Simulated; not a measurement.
An input:

```yaml
crystal:
  lattice:
    - [2.2513875265, 0.0, 0.0]
    - [0.0, 2.2513875265, 0.0]
    - [0.0, 0.0, 2.2513875265]
  atoms:
    - { symbol: Mn, position: [0.0, 0.0, 0.0] }
hamiltonian:
  xc: blyp
  pseudopotentials:
    kind: paw
    paw:
      Mn: "pseudopotentials/Mn.paw"
basis:
  ecutwfc: 420
  fft_grid_basis: typed
kpoints:
  mp_grid: { grid: [15, 15, 15], shift: [0, 0, 0] }
magnetization:
  spin_polarized: false
scf:
  occupations: { method: fermi_dirac, width: 0.1 }
  lower_state_search: "off"
output:
  stress: true
```

Output

```
Engine: dft, x86_64-unknown-linux-gnu
Pseudopotentials: kind: paw
Pseudopotential: Mn, paw, valence charge 15, recommended cutoff 420 eV (normal) 
Functional definition: BLYP
  parameter beta = 0.0042
  parameter a = 0.04918
  parameter b = 0.132
  parameter c = 0.2533
  parameter d = 0.349
  exchange = b88_x(beta = beta)
  correlation = lyp_c(a = a, b = b, c = c, d = d)
Crystal: 1 atoms, lattice volume = 11.412 Å³
Basis set: ecut = 420 eV, 251 PW (Γ), exchange–correlation on 32×32×32 points (8 copies of the dense FFT grid, shifted against one another)
Bands: 12, of which v1, the nominal top of the filled ones, is band 8 counted from 1 (7 counted from 0)
Symmetry: 48 space group operations
Space group: Pm-3m (ITA 221), of the structure as read, at distance tolerance 2.3e-5 Å
k-points: 120 of 3375
Non-local potential: Mn, projectors of the file, l = 0: 3, l = 1: 2, l = 2: 3, l = 3: 1
PAW form: soft (Blöchl's): semilocal exchange-correlation on the pseudo side does not see the compensation charge
PAW frozen core: Mn, regenerated for the run's functional, and the local potential with it (the file was generated under x = pbe(κ = 0.804, μ = 0.2195149727645171), c = pbe(β = 0.06672455060314922))
PAW one-centre angular grid: Mn, 590 points (default); XC on 64 Gauss nodes
Initial density: superposition of atomic densities (neutral atoms: chi_scale 0, normalization atom), corrected by the library's trained network
Initial wavefunctions: pseudopotential atomic-orbital guess
Functional: x = b88, c = lyp
SCF iter   1: F=—  HF=-3905.292320 eV  |F-HF|=—  |Δ(HF+E_count)|=         —  Δρ=2.65e-2  dr2=6.60e-2  ethr=1.77e-3  ⟨swp⟩=4.0  Hψ=6843  notcnv=0
SCF iter   2: F=—  HF=-3905.277986 eV  |F-HF|=—  |Δ(HF+E_count)|=   1.43e-2  Δρ=6.46e-3  dr2=3.54e-3  ethr=4.40e-4  ⟨swp⟩=2.2  Hψ=2894  notcnv=0  defer=1
SCF iter   3: F=—  HF=-3905.276571 eV  |F-HF|=—  |Δ(HF+E_count)|=   1.41e-3  Δρ=2.71e-3  dr2=5.42e-4  ethr=2.36e-5  ⟨swp⟩=2.5  Hψ=1972  notcnv=0  defer=1
SCF iter   4: F=—  HF=-3905.276563 eV  |F-HF|=—  |Δ(HF+E_count)|=   8.26e-6  Δρ=1.14e-3  dr2=8.05e-5  ethr=3.61e-6  ⟨swp⟩=2.0  Hψ=1989  notcnv=0  defer=1
SCF iter   5: F=—  HF=-3905.276594 eV  |F-HF|=—  |Δ(HF+E_count)|=   3.03e-5  Δρ=1.35e-4  dr2=1.40e-6  ethr=5.37e-7  ⟨swp⟩=2.1  Hψ=1894  notcnv=0  defer=1
SCF iter   6: F=-3905.276593 eV  HF=-3905.276593 eV  |F-HF|=5.74e-9  |Δ(HF+E_count)|=   1.36e-7  Δρ=1.57e-5  dr2=1.64e-8  ethr=6.67e-10  ⟨swp⟩=4.5  Hψ=4895  notcnv=0
SCF 1 converged in 6 iterations: F = -3905.276593 eV  dr2 = 1.64e-8
SCF converged after 6 iterations
Free energy (F): -3905.276593 eV
Harris-Foulkes:  -3905.276593 eV  (|F-HF|=5.74e-9)
Internal energy: -3905.218171 eV  (E = F + TS)
E sigma→0 (E₀):  -3905.247382 eV
Entropy (-TS):   -0.058423 eV (-58.423 meV/atom)
Fermi energy:    19.756523 eV
--- Per-component energies (eV) ---
  E_band       = -167.272547
  E_kinetic    = 311.688457
  E_local      = -1708.941468  (includes V_loc(G=0)·N_el)
  E_nonlocal   = 239.802203
  E_hartree    = 716.592120
  E_xc         = -113.709849
  E_vxc        = -145.328546  (∫ρ·V_xc dr)
  E_paw        = -1309.117092  (= ΣΔE_a)
  E_vpaw       = -297.670739  (= ΣTr[D̂ρ^β])
  E_aug_tail   = -0.000010  (compensation charges beyond the density's cutoff)
  E_ewald      = -2041.544914
  E_core_change = 0.012382  (= ΣΔE_core)
  E_smearing   = -0.058423  (= −TS)
  E_closure    = 0.000000  (closes the sum)
  Σ components = -3905.276593   (vs F -3905.276593, Δ=0.00e0)
--- Stress (GPa, compression-positive) ---
       18.769750       0.000000       0.000000
       -0.000000      18.769750      -0.000000
        0.000000      -0.000000      18.769750
  P = ⅓ Tr σ = 18.7698 GPa (187.698 kbar)
```

Cost: the BLYP equation of state behind this took 0.78 s (wall time) on 2 threads of Intel Xeon Platinum 8259CL (Skylake/Cascade Lake). The host was shared, so the time is rough. The program was a development build.
